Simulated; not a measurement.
(10−10) slab of wurtzite AlAs, 25.4 Å thick as cut, bare faces

PAW, plane waves, no spin–orbit coupling unless named; atoms relaxed with PBEsol, the curve by HSE06. The curve holds the local part of the PAW potentials, so its shape inside matter depends on the files.

```xyz
32
Lattice="0.0000 0.0000 6.5789 4.0041 0.0000 0.0000 0.0000 38.4294 0.0000" Properties=species:S:1:pos:R:3 pbc="T T T"
Al    0.0002    7.5663    6.4706
Al    2.0023   11.1056    6.5379
Al    0.0004   14.5846    6.5535
Al    2.0024   18.0534    6.5565
Al    0.0002   21.5188    6.5567
Al    2.0025   24.9810    6.5582
Al    0.0007   28.4326    6.5583
Al    2.0022   31.3301    0.4111
Al    2.0022    7.0897    3.7031
Al    0.0003    9.9862    3.2701
Al    2.0024   13.4383    3.2701
Al    0.0006   16.9005    3.2685
Al    2.0025   20.3667    3.2659
Al    0.0001   23.8348    3.2626
Al    2.0022   27.3136    3.2464
Al    0.0001   30.8539    3.1787
As    0.0001    7.6395    2.4237
As    2.0024   11.1304    2.4297
As    0.0004   14.5900    2.4401
As    2.0026   18.0548    2.4420
As    0.0004   21.5217    2.4413
As    2.0022   24.9918    2.4414
As    0.0001   28.4831    2.4484
As    2.0021   32.1723    2.6129
As    2.0023    6.2482    5.9048
As    0.0003    9.9362    5.7394
As    2.0025   13.4275    5.7320
As    0.0004   16.8979    5.7323
As    2.0023   20.3646    5.7303
As    0.0004   23.8295    5.7280
As    2.0027   27.2888    5.7175
As    0.0002   30.7788    5.7108
```

Planar mean of the electrostatic potential energy along the normal, from the vacuum level:

| z (Å) | v (eV) |
| --- | --- |
| 0.00 | 0.00 |
| 0.28 | 0.00 |
| 0.71 | 0.00 |
| 1.00 | 0.00 |
| 1.28 | 0.00 |
| 1.71 | 0.00 |
| 1.99 | 0.00 |
| 2.42 | 0.00 |
| 2.70 | 0.00 |
| 2.99 | 0.00 |
| 3.42 | -0.01 |
| 3.70 | -0.02 |
| 3.99 | -0.04 |
| 4.41 | -0.13 |
| 4.70 | -0.29 |
| 4.98 | -0.64 |
| 5.41 | -2.11 |
| 5.69 | -3.44 |
| 5.98 | -4.08 |
| 6.40 | -6.10 |
| 6.69 | -8.40 |
| 7.12 | -10.22 |
| 7.40 | -9.51 |
| 7.69 | -8.75 |
| 8.11 | -7.26 |
| 8.40 | -5.20 |
| 8.68 | -3.41 |
| 9.11 | -4.35 |
| 9.39 | -6.19 |
| 9.68 | -6.79 |
| 10.11 | -7.85 |
| 10.39 | -9.88 |
| 10.82 | -8.93 |
| 11.10 | -7.27 |
| 11.39 | -6.83 |
| 11.81 | -5.46 |
| 12.10 | -3.56 |
| 12.38 | -3.31 |
| 12.81 | -5.91 |
| 13.09 | -6.78 |
| 13.38 | -7.08 |
| 13.81 | -9.49 |
| 14.09 | -10.19 |
| 14.38 | -8.27 |
| 14.80 | -6.88 |
| 15.09 | -6.48 |
| 15.51 | -3.83 |
| 15.80 | -3.22 |
| 16.08 | -4.57 |
| 16.51 | -6.73 |
| 16.80 | -6.99 |
| 17.08 | -8.05 |
| 17.51 | -10.30 |
| 17.79 | -8.64 |
| 18.08 | -7.16 |
| 18.50 | -6.62 |
| 18.79 | -5.19 |
| 19.07 | -3.41 |
| 19.50 | -4.22 |
| 19.78 | -6.15 |
| 20.21 | -6.93 |
| 20.50 | -7.75 |
| 20.78 | -9.77 |
| 21.21 | -9.03 |
| 21.49 | -7.31 |
| 21.78 | -6.85 |
| 22.20 | -5.54 |
| 22.49 | -3.61 |
| 22.77 | -3.30 |
| 23.20 | -5.87 |
| 23.48 | -6.78 |
| 23.91 | -7.51 |
| 24.20 | -9.42 |
| 24.48 | -10.22 |
| 24.91 | -7.50 |
| 25.19 | -6.87 |
| 25.48 | -6.50 |
| 25.90 | -3.88 |
| 26.19 | -3.20 |
| 26.47 | -4.49 |
| 26.90 | -6.70 |
| 27.19 | -6.97 |
| 27.47 | -7.98 |
| 27.90 | -10.35 |
| 28.18 | -8.76 |
| 28.61 | -6.91 |
| 28.89 | -6.61 |
| 29.18 | -5.30 |
| 29.60 | -3.23 |
| 29.89 | -4.17 |
| 30.17 | -6.43 |
| 30.60 | -8.37 |
| 30.89 | -9.16 |
| 31.17 | -9.92 |
| 31.60 | -9.43 |
| 31.88 | -7.14 |
| 32.31 | -4.43 |
| 32.59 | -3.79 |
| 32.88 | -2.82 |
| 33.31 | -0.92 |
| 33.59 | -0.42 |
| 33.87 | -0.19 |
| 34.30 | -0.06 |
| 34.59 | -0.03 |
| 34.87 | -0.01 |
| 35.30 | 0.00 |
| 35.58 | 0.00 |
| 35.87 | 0.00 |
| 36.29 | 0.00 |
| 36.58 | 0.00 |
| 37.01 | 0.00 |
| 37.29 | 0.00 |
| 37.58 | 0.00 |
| 38.00 | 0.00 |
| 38.29 | 0.00 |

Problem. How far below the vacuum level do the top filled and the lowest empty level lie, by each functional?

Solution. PBEsol: 5.34 and 3.86 eV (gap 1.48 eV, a 4×6×1 mesh); HSE06: 5.80 and 3.63 eV (gap 2.16 eV, a 3×4×1 mesh). Either level can be a surface state and not a band edge of the crystal.

Wall-clock times: PBEsol single point (4 atoms), 2.1 s on one NVIDIA GB200 GPU, with 8 threads; PBEsol relaxation (32 atoms), 20 s on one NVIDIA GB300 GPU, with 8 threads; HSE06 single point (2 runs, 4 to 32 atoms), 58 s to 2.2 min each on one NVIDIA GB200 or GB300 GPU, with 8 threads. They ran on one NVIDIA GB200 or GB300 GPU, with 8 threads of Arm Neoverse V2. Launch command of the longest: `dft run in.yaml --threads 8 --pin off --max-ram 118750MiB --runs-dir r --events-out ev --progress --plain --backend cuda --devices 0, --max-vram 170GiB`. The times give a sense of scale, and aren't a controlled comparison. The hosts were shared, and the program was a development build.
